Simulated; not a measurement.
# Two states of TiSe

```xyz
4
Lattice="2.9982 2.9982 0.0000 -2.9982 2.9982 0.0000 0.0000 0.0000 5.9964" Properties=species:S:1:pos:R:3 pbc="T T T"
Ti    0.0000    0.0000    0.0000
Ti    0.0000    2.9982    2.9982
Se    1.4991    1.4991    1.4991
Se   -1.4991    1.4991    4.4973
```

Single point with PBE, with U_eff = 5.02 eV on Ti d (all-electron-ortho-atomic projectors). Cutoff 420 eV, PAW datasets, 6×6×4 Γ-centred k mesh, gaussian filling (width 0.0106 eV).

State A: Ti1 up, Ti2 up (collinear spin). State B: Ti1 up, Ti2 down (collinear spin).

**Question.** Compare the two self-consistent states.

**Answer.** State A is lower by 12.6 meV an atom at zero smearing.

```csv
state,free energy (meV/atom),largest moment in a small sphere (μB),net moment (μB/cell),gap on mesh (eV),pressure (GPa),largest force (eV/Å)
A,0.0,1.60,4.00,2.12,7.4,0.00
B,12.6,1.57,0.00,2.23,7.7,0.00
```

Origin: a known structure type with other elements, at an estimated volume, so it need not be a known compound.

Of two timed runs behind this (inputs of 4 atoms), the shorter took 38 s of wall time and the longer 47 s, on one thread (processor not recorded). The program was a development build.
